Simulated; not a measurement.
## NaFeO2-type KScO2

Level of theory: DFT, PBEsol, scalar-relativistic, no spin polarisation; plane waves to 420 eV with PAW datasets, Γ-centred 12×12×12 mesh, 0.05 eV Gaussian smearing; PAW files: the program's generated set soft_2.

```cif
data_structure
_symmetry_space_group_name_H-M 'R-3m:H'
_symmetry_Int_Tables_number 166
_cell_length_a 3.1992
_cell_length_b 3.1992
_cell_length_c 18.1676
_cell_angle_alpha 90.000
_cell_angle_beta 90.000
_cell_angle_gamma 120.000
_cell_volume 161.03
loop_
_atom_site_label
_atom_site_type_symbol
_atom_site_symmetry_multiplicity
_atom_site_Wyckoff_symbol
_atom_site_fract_x
_atom_site_fract_y
_atom_site_fract_z
_atom_site_occupancy
K1 K 3 b 0.66667 0.33333 0.83333 1
Sc1 Sc 3 a 0.00000 0.00000 0.00000 1
O1 O 6 c 0.33333 0.66667 0.94044 1
```

The structure was built from a prototype; whether the compound forms in it isn't claimed.

Task: Which orbitals make up the states within about 0.6 eV of each band edge?

Result: Valence edge: O 2p 96 %. Conduction edge: Sc 3d 82 %, O 2p 10 %. Shares are among the projected shells; the gap is 3.62 eV.

Density of states (tetrahedra, averaged over 0.3 eV; states/eV per cell of 4 atoms; energy in eV from the Fermi level; projections on Löwdin-orthogonalised atomic orbitals, summed over sites):

| E | total | O 2p | Sc 3d | K 4s | Sc 4s | O 2s |
| --- | --- | --- | --- | --- | --- | --- |
| -5.20 | 0.1 | 0.1 | 0.0 | 0.0 | 0.0 | 0.0 |
| -4.90 | 1.0 | 0.7 | 0.2 | 0.0 | 0.1 | 0.0 |
| -4.60 | 2.5 | 1.8 | 0.4 | 0.0 | 0.1 | 0.0 |
| -4.30 | 3.8 | 2.9 | 0.6 | 0.1 | 0.1 | 0.0 |
| -4.00 | 5.3 | 4.3 | 0.7 | 0.0 | 0.1 | 0.0 |
| -3.70 | 3.0 | 2.3 | 0.5 | 0.0 | 0.0 | 0.0 |
| -3.40 | 5.5 | 4.4 | 0.9 | 0.0 | 0.0 | 0.0 |
| -3.10 | 4.8 | 4.0 | 0.5 | 0.0 | 0.1 | 0.0 |
| -2.80 | 3.3 | 2.9 | 0.3 | 0.0 | 0.0 | 0.0 |
| -2.50 | 5.1 | 4.7 | 0.2 | 0.0 | 0.0 | 0.0 |
| -2.20 | 3.9 | 3.6 | 0.1 | 0.0 | 0.0 | 0.0 |
| -1.90 | 1.7 | 1.7 | 0.0 | 0.0 | 0.0 | 0.0 |
| -1.60 | 0.0 | 0.0 | 0.0 | 0.0 | 0.0 | 0.0 |
| -1.30 | 0.0 | 0.0 | 0.0 | 0.0 | 0.0 | 0.0 |
| -1.00 | 0.0 | 0.0 | 0.0 | 0.0 | 0.0 | 0.0 |
| -0.70 | 0.0 | 0.0 | 0.0 | 0.0 | 0.0 | 0.0 |
| -0.40 | 0.0 | 0.0 | 0.0 | 0.0 | 0.0 | 0.0 |
| -0.10 | 0.0 | 0.0 | 0.0 | 0.0 | 0.0 | 0.0 |
| 0.20 | 0.0 | 0.0 | 0.0 | 0.0 | 0.0 | 0.0 |
| 0.50 | 0.0 | 0.0 | 0.0 | 0.0 | 0.0 | 0.0 |
| 0.80 | 0.0 | 0.0 | 0.0 | 0.0 | 0.0 | 0.0 |
| 1.10 | 0.0 | 0.0 | 0.0 | 0.0 | 0.0 | 0.0 |
| 1.40 | 0.0 | 0.0 | 0.0 | 0.0 | 0.0 | 0.0 |
| 1.70 | 0.0 | 0.0 | 0.0 | 0.0 | 0.0 | 0.0 |
| 2.00 | 0.4 | 0.0 | 0.3 | 0.0 | 0.0 | 0.0 |
| 2.30 | 0.9 | 0.1 | 0.6 | 0.0 | 0.0 | 0.0 |
| 2.60 | 1.6 | 0.2 | 1.2 | 0.0 | 0.0 | 0.0 |
| 2.90 | 2.7 | 0.2 | 2.2 | 0.1 | 0.1 | 0.0 |
| 3.20 | 1.5 | 0.1 | 1.2 | 0.1 | 0.0 | 0.0 |
| 3.50 | 2.2 | 0.2 | 1.7 | 0.1 | 0.0 | 0.0 |
| 3.80 | 4.4 | 0.6 | 3.2 | 0.2 | 0.1 | 0.0 |
| 4.10 | 3.8 | 0.4 | 2.7 | 0.3 | 0.0 | 0.1 |

Formal charges K⁺, Sc³⁺, O²⁻ balance and leave closed shells on every ion, so a band insulator is expected, and the gap is 3.62 eV.

The lowest excitation takes an electron from O back to Sc, as in ionic insulators.

Kohn–Sham gaps of semilocal functionals lie under measured ones, often by a third or more.

Run time: the PBEsol single point behind this (4 atoms in its input) took 22 s on 4 threads (processor not recorded). The program was a development build.
